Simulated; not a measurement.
input.yaml

```yaml
crystal:
  lattice:
    - [-1.8657968255, 1.8657968255, 1.8657968255]
    - [1.8657968255, -1.8657968255, 1.8657968255]
    - [1.8657968255, 1.8657968255, -1.8657968255]
  atoms:
    - { symbol: Sb, position: [0.0, 0.0, 0.0] }
hamiltonian:
  xc: pbesol
  pseudopotentials:
    kind: paw
    paw:
      Sb: "pseudopotentials/Sb.paw"
basis:
  ecutwfc: 420
  fft_grid_basis: typed
kpoints:
  mp_grid: { grid: [19, 19, 19], shift: [0, 0, 0] }
magnetization:
  spin_polarized: false
scf:
  occupations: { method: fermi_dirac, width: 0.1 }
output:
  write_density: true
  write_potential: true
  elf: true
  volumetric_format: npy
```

Output

```
Warning: the record states the generating functional pbe (its physics header spells it `PBE`), which answers neither for hamiltonian.xc's functional nor for the pbesol family's — results may be inconsistent (PPs are generated against a specific XC)
Engine: dft, x86_64-unknown-linux-gnu
Pseudopotentials: kind: paw
Pseudopotential: Sb, paw, valence charge 15, recommended cutoff 420 eV (normal) 
Functional definition: PBEsol
  exchange = pbesol_x
  correlation = pbesol_c
Crystal: 1 atoms, lattice volume = 25.981 Å³
Basis set: ecut = 420 eV, 531 PW (Γ)
Bands: 12, of which v1, the nominal top of the filled ones, is band 8 counted from 1 (7 counted from 0)
Symmetry: 48 space group operations
Space group: Im-3m (ITA 229), of the structure as read, at distance tolerance 3.0e-5 Å
k-points: 220 of 6859
Non-local potential: Sb, projectors of the file, l = 0: 2, l = 1: 2, l = 2: 2, l = 3: 2
PAW form: soft (Blöchl's): semilocal exchange-correlation on the pseudo side does not see the compensation charge
PAW frozen core: Sb, regenerated for the run's functional, and the local potential with it (the file was generated under x = pbe(κ = 0.804, μ = 0.2195149727645171), c = pbe(β = 0.06672455060314922))
PAW one-centre angular grid: Sb, 590 points (default); XC on 64 Gauss nodes
Initial density: superposition of atomic densities (neutral atoms: chi_scale 0, normalization atom), corrected by the library's trained network
Initial wavefunctions: pseudopotential atomic-orbital guess
Functional: x = pbesol(κ = 0.804, μ = 0.12345679012345678), c = pbesol(β = 0.046)
SCF iter   1: F=—  HF=-6407.918949 eV  |F-HF|=—  |Δ(HF+E_count)|=         —  Δρ=2.45e-3  dr2=6.71e-4  ethr=1.77e-3  ⟨swp⟩=5.1  Hψ=15437  notcnv=0
SCF iter   2: F=—  HF=-6407.918023 eV  |F-HF|=—  |Δ(HF+E_count)|=   9.26e-4  Δρ=1.48e-3  dr2=2.91e-4  ethr=4.47e-6  ⟨swp⟩=2.3  Hψ=5300  notcnv=0
SCF iter   3: F=—  HF=-6407.917956 eV  |F-HF|=—  |Δ(HF+E_count)|=   6.67e-5  Δρ=5.03e-4  dr2=3.39e-5  ethr=1.94e-6  ⟨swp⟩=2.0  Hψ=4267  notcnv=0
SCF iter   4: F=—  HF=-6407.917915 eV  |F-HF|=—  |Δ(HF+E_count)|=   4.09e-5  Δρ=6.78e-5  dr2=6.87e-7  ethr=2.26e-7  ⟨swp⟩=2.0  Hψ=4266  notcnv=0
SCF iter   5: F=—  HF=-6407.917915 eV  |F-HF|=—  |Δ(HF+E_count)|=   8.46e-8  Δρ=3.42e-5  dr2=3.59e-7  ethr=4.58e-9  ⟨swp⟩=2.0  Hψ=4279  notcnv=0
SCF iter   6: F=—  HF=-6407.917915 eV  |F-HF|=—  |Δ(HF+E_count)|=   7.46e-8  Δρ=2.08e-5  dr2=1.13e-7  ethr=2.39e-9  ⟨swp⟩=1.0  Hψ=2611  notcnv=0
SCF iter   7: F=-6407.917915 eV  HF=-6407.917915 eV  |F-HF|=1.86e-8  |Δ(HF+E_count)|=   5.77e-8  Δρ=7.76e-6  dr2=1.43e-8  ethr=6.67e-10  ⟨swp⟩=2.6  Hψ=6005  notcnv=0
SCF 1 converged in 7 iterations: F = -6407.917915 eV  dr2 = 1.43e-8
SCF converged after 7 iterations
Free energy (F): -6407.917915 eV
Harris-Foulkes:  -6407.917915 eV  (|F-HF|=1.86e-8)
Internal energy: -6407.898557 eV  (E = F + TS)
E sigma→0 (E₀):  -6407.908236 eV
Entropy (-TS):   -0.019358 eV (-19.358 meV/atom)
Fermi energy:    12.038592 eV
--- Per-component energies (eV) ---
  E_band       = -137.570648
  E_kinetic    = 207.567136
  E_local      = -1406.504500  (includes V_loc(G=0)·N_el)
  E_nonlocal   = 363.578130
  E_hartree    = 643.847995
  E_xc         = -137.910060
  E_vxc        = -97.144586  (∫ρ·V_xc dr)
  E_paw        = -4498.944425  (= ΣΔE_a)
  E_vpaw       = -492.768925  (= ΣTr[D̂ρ^β])
  E_aug_tail   = -0.000002  (compensation charges beyond the density's cutoff)
  E_ewald      = -1579.864689
  E_core_change = 0.331857  (= ΣΔE_core)
  E_smearing   = -0.019358  (= −TS)
  E_closure    = -0.000000  (closes the sum)
  Σ components = -6407.917915   (vs F -6407.917915, Δ=0.00e0)
--- Band table (eV; the first three rows and the last of 220) ---
  k-point 0: bands = ["-17.1468", "-17.1468", "-17.1468", "-17.0663", "-17.0663", "-1.1075", "17.7937", "17.7937", "17.7937", "23.4866", "23.4866", "23.4866"]
  k-point 1: bands = ["-17.1474", "-17.1455", "-17.1432", "-17.0671", "-17.0664", "-1.0474", "17.2954", "17.5819", "17.7388", "22.6158", "22.7238", "23.5536"]
  k-point 2: bands = ["-17.1493", "-17.1420", "-17.1329", "-17.0692", "-17.0669", "-0.8673", "16.0732", "17.0566", "17.5777", "21.6709", "21.9411", "23.2830"]
  k-point 219: bands = ["-17.1493", "-17.1487", "-17.0264", "-17.0264", "-17.0262", "6.4609", "9.9480", "9.9939", "9.9939", "14.9631", "15.1486", "29.2510"]
```

Command:

```sh
dft run input.yaml --threads 2 --pin off --max-ram 5120MiB --backend cpu --events-out ev --progress --plain --runs-dir out
```

On 2 threads of AMD EPYC 9R45 (Zen 5) (shared host) this took about 1.3 s of wall time and 2.1 s of CPU time.
